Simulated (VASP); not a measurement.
## From VASP inputs to the unnamed code: AlGaP2 (ordered alloy on zincblende lattice)

INCAR

```
NBANDS = 21
EDIFF = 1E-7
LCHARG = .TRUE.
SIGMA = 0.01
LASPH = .TRUE.
LREAL = .FALSE.
ISIF = 2
NELM = 120
GGA = PS
ENCUT = 520
NSW = 0
ISMEAR = 0
LELF = .TRUE.
PREC = Accurate
LWAVE = .FALSE.
IBRION = -1
```

KPOINTS

```
KPOINTS created by Atomic Simulation Environment
0
Gamma
8 8 8
0 0 0
```

KPOINTS_OPT

```
special points
9
Reciprocal
0.0000000000 0.0000000000 0.0000000000 1
0.5000000000 0.0000000000 0.0000000000 1
0.5000000000 0.1875022501 -0.1875022501 1
0.8124977499 0.5000000000 0.1875022501 1
0.5000000000 0.5000000000 0.5000000000 1
0.3437511250 0.0000000000 -0.3437511250 1
0.6562488750 0.3437511250 0.0000000000 1
0.5000000000 0.5000000000 0.0000000000 1
0.6562488750 0.6562488750 0.1875022501 1
```

POSCAR

```
Al Ga P
 1.0000000000000000
     1.9325469430829916    1.1157564977940095    6.3113310730467322
    -1.9325469430829916    1.1157564977940095    6.3113310730467322
     0.0000000000000000   -2.2315129956376509    6.3113310730379570
 Al  Ga  P
   1   1   2
Cartesian
  1.9325469430829916  1.1157564977940007  6.3148572808879084
  0.0000000000000000 -0.0000000000248102  9.4648791867796209
 -0.0000000000000000 -0.0000000000186071  7.0984440529088708
  0.0000000000000001 -0.0000000000434292 16.5676386840569236
```

VASP ran with the recommended PBE PAW datasets (26 valence electrons in the cell).

Question: Translate these files to an unnamed-code input.

Answer: 

```yaml
crystal:
  lattice:
    - [1.9325469431, 1.1157564978, 6.311331073]
    - [-1.9325469431, 1.1157564978, 6.311331073]
    - [0.0, -2.2315129956, 6.311331073]
  atoms:
    - { symbol: Al, position: [1.0001862369, 0.0001862369, 0.0001862369] }
    - { symbol: Ga, position: [0.4998881682, 0.4998881682, 0.4998881682] }
    - { symbol: P, position: [0.3749047531, 0.3749047531, 0.3749047531] }
    - { symbol: P, position: [0.8750208417, 0.8750208417, 0.8750208417] }
kpoints:
  mp_grid: { grid: [8, 8, 8] }
  band_path:
    path:
      - [0.0, 0.0, 0.0]
      - [0.5, 0.0, 0.0]
      - [0.5, 0.1875022501, -0.1875022501]
      - [0.8124977499, 0.5, 0.1875022501]
      - [0.5, 0.5, 0.5]
      - [0.343751125, 0.0, -0.343751125]
      - [0.656248875, 0.343751125, 0.0]
      - [0.5, 0.5, 0.0]
      - [0.656248875, 0.656248875, 0.1875022501]
    npoints: 1
hamiltonian:
  xc: pbesol
scf:
  occupations: { method: fixed }
  n_extra_bands: 5
output:
  forces: true
  stress: true
  eigenvalues: true
```

Other inputs would serve too.

|  | VASP | unnamed code |
| --- | --- | --- |
| gap between bands v and c | 1.46 eV | 1.46 eV |
| least direct gap | 1.77 eV | 1.77 eV |
| pressure | -0.5 GPa | -0.5 GPa |
| largest force | 0.04 eV/Å | 0.03 eV/Å |

The two codes use different PAW datasets and cutoffs. VASP's cell holds 26 valence electrons and the unnamed code's 26. The unnamed code's stress includes a Pulay correction; VASP's doesn't.

The PBEsol single point behind this (4 atoms in its input) took 2.1 min of wall time on one MPI rank of Intel Xeon 6975P-C. Command: `mpirun -np 1 vasp_std`. The host was shared, so the time is rough.
